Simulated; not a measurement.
The numbers come from plane-wave PAW DFT: PBE, no spin polarisation, 420 eV, 7×7×3 Γ-centred k points, fermi-dirac occupations (width 0.1 eV). Nothing was relaxed.

Computed maps in the lattice plane spanned by b (left to right, 4.76 Å, 14 points from zero) and c (bottom to top, 11.37 Å, 26 points from zero), 90° apart, at height 0.000 along a. The fields are smooth PAW ones with compensation charges, not the true ones near nuclei.

Valence density. Digits on a logarithmic scale: 0 up to 0.03 e/Å³, each further digit a factor of 1.6, 9 from 1.3 e/Å³ up:
```
88642000002468
99963100013699
99974200024799
99963100013699
88642000002468
66531000001356
87642000002467
88864100014688
27874200024787
88864200024688
87642100012467
54321000001234
32210000000122
54321000001234
87642100012467
88864200024688
27874200024787
88864100014688
87642000002467
66531000001356
88642000002468
99963100013699
99974200024799
99963100013699
88642000002468
66531000001356
```

ELF. Ten even steps from '0' (0.00) to '9' (0.88):
```
44432000002344
02443100013442
20343100013430
01442000002441
44321000001234
33210000000123
99863000003689
26997200027996
00997300037990
26997200027996
99984100014899
66531000001356
00000000000000
66531000001356
99984100014899
26997200027996
00997300037990
26997200027996
99863000003689
33210000000123
44321000001234
01442000002441
20343100013430
02443100013442
44432000002344
33210000000123
```

Problem. The cell is TlBr. Which atoms lie within 0.2 Å of this plane, and where (fractions of b and c)?

Solution. Tl at (0.00, 0.12), Tl at (0.00, 0.88), Br at (0.00, 0.35), Br at (0.00, 0.65). The whole cell:
```
Tl Br
1.0
     4.76319    0.00000    0.00000
     0.00000    4.76319    0.00000
     0.00000    0.00000   11.36625
Tl Br
4 4
Direct
  0.00000 0.00000 0.11600
  0.50000 0.50000 0.61600
  0.50000 0.50000 0.38400
  0.00000 0.00000 0.88400
  0.00000 0.00000 0.34700
  0.50000 0.50000 0.84700
  0.50000 0.50000 0.15300
  0.00000 0.00000 0.65300
```

Origin: a known structure type with other elements, at an estimated volume, so it need not be a known compound. Caveats: atoms or cell far from equilibrium.

Cost: the run behind this (8 atoms in its input) took 98 s of wall time on one thread (processor not recorded). The program was a development build.
